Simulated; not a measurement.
Method: DFT PBE, scalar-relativistic, plane waves, PAW. Settings: cutoff 420 eV, Γ-centred meshes spaced at most about 0.3 Å⁻¹, and about 0.25 Å⁻¹ or finer for metals (2π included), Gaussian smearing. No spin polarisation.

All energies are static (0 K, no zero-point motion).

Compare these two cells of Al3BSb2, each relaxed at this level.

1. Space group Cmmm (No. 65), orthorhombic, a = 4.280 Å, b = 18.450 Å, c = 3.285 Å. Al on a site of symmetry m2m is surrounded by 2 B at 2.14 Å, 2 Sb at 2.73 Å and 1 Al at 2.75 Å; Al on a site of symmetry mmm is surrounded by 2 B at 2.14 Å; B is surrounded by 6 Al at 2.14 Å; around Sb lie 2 Al at 2.73 Å.

2. Space group Imm2 (No. 44), orthorhombic, a = 3.324 Å, b = 12.737 Å, c = 6.482 Å. Al on a site of symmetry m is surrounded by 1 B at 2.07 Å and 3 Sb at 2.72–2.79 Å; around Al on a site of symmetry mm2 lie 2 B at 2.14 Å and 2 Sb at 2.77 Å; around B lie 4 Al at 2.07–2.14 Å; Sb has 4 Al at 2.72–2.79 Å and 2 Sb at 3.32 Å.

Task: Which is lower in energy, and by how much?

Result: Cell 1 is lower, by 85 meV/atom. Cell 1 has space group Cmmm (No. 65), 21.6 Å³/atom and no gap on its mesh; cell 2 has space group Imm2 (No. 44), 22.9 Å³/atom and no gap. Counting B or Sb atoms around Al (for each partner element, those within 1.25 times its shortest distance or 1.15 times the sum of covalent radii, where it is the nearest in units of that sum or under 1.3; a slash parts the counts of unlike sites), cell 1 has Al 2/4 and cell 2 has Al 4. Even the lower one lies +0.07 eV/atom against the reference forms of the elements (uncorrected), so neither is stable at this level. Both come from invented guesses.

Weakly bound directions are ill-defined at this level, which has no dispersion term (Cmmm), and this can change margins and order among such cells. These runs have no spin–orbit coupling, which can matter for Sb. Cells relaxed within their symmetry can be saddle points.
